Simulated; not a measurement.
# Structures of BIr3: which is lowest?

Plane-wave DFT with scalar-relativistic PAW potentials, cutoff 420 eV, Γ-centred meshes chosen by cell and gap, Gaussian smearing with energies taken to zero width. Every cell was relaxed (cell and atoms) in a run of its own, within the symmetry of its start. Functional: PBE.

Relaxed structures (starts from databases or built by putting these elements on another compound's sites):
A. Pm-3n, 8 atoms in the computed cell, a = 4.778 Å; sites (symmetry × multiplicity) B m-3. × 2, Ir -4m.2 × 6; start: built
B. Fm-3m, 4 atoms in the computed cell, a = 5.976 Å; sites (symmetry × multiplicity) B m-3m × 4, Ir -43m × 8 + m-3m × 4; start: built
C. Pm-3m, 4 atoms in the computed cell, a = 3.746 Å; sites (symmetry × multiplicity) B m-3m × 1, Ir 4/mm.m × 3; start: built

Problem. Rank them by energy. Could pressure change the order?

Solution.
| structure | group | E − E(lowest) (meV/atom) | V (Å³/atom) | gap on mesh (eV) |
| --- | --- | --- | --- | --- |
| C | Pm-3m | 0.0 | 13.14 | 0.00 |
| B | Fm-3m | 159 | 13.34 | 0.00 |
| A | Pm-3n | 493 | 13.64 | 0.00 |

C is lowest, 159 meV/atom under B. The lowest is also the densest of these, so pressure wouldn't bring one of the others in at first order. Other structures may lie lower than all of these, and vibrations aren't counted.

Spin-orbit coupling is left out, which matters for the bands of heavy elements.

Timing: 3 timed runs behind this (PBE cell relaxation; inputs of 4 to 8 atoms) took 26 to 47 s of wall time each, on one thread of Arm Neoverse V2. Launch command: `dft run input.yaml --threads 1 --pin off --max-ram 2560MiB --backend cpu --events-out ev --progress --plain --runs-dir out`. The hosts were shared, so the times are rough. The program was a development build.
